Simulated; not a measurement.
## Equation of state of iridium, bcc

Computed with DFT, PBE, plane waves (420 eV) with PAW, scalar-relativistic.

The cell is scaled uniformly from the relaxed one, with fractional coordinates and shape fixed. Energies are extrapolated to zero smearing, pressures are those at the given smearing. Magnetic state: spin not included.

```
V (Å³/atom)  E − E₀ (meV/atom)  P (GPa)
     13.255              263.1    53.95
     13.857              105.9    31.56
     14.460               23.5    13.95
     15.062                0.0     0.11
     15.665               22.5   -10.74
     16.267               81.3   -19.22
     16.870              168.1   -25.80
```

Task: Fit a third-order Birch-Murnaghan equation.

Result: V₀ = 15.04 Å³/atom, B₀ = 307 GPa, B₀′ = 5.1.

Time and hardware: 7 timed runs behind this (PBE equation of state) took 2.2 to 4.1 s of wall time each (median 3.2 s), on one thread of Intel Xeon Platinum 8259CL (Skylake/Cascade Lake). The hosts were shared with other jobs. The program was a development build.
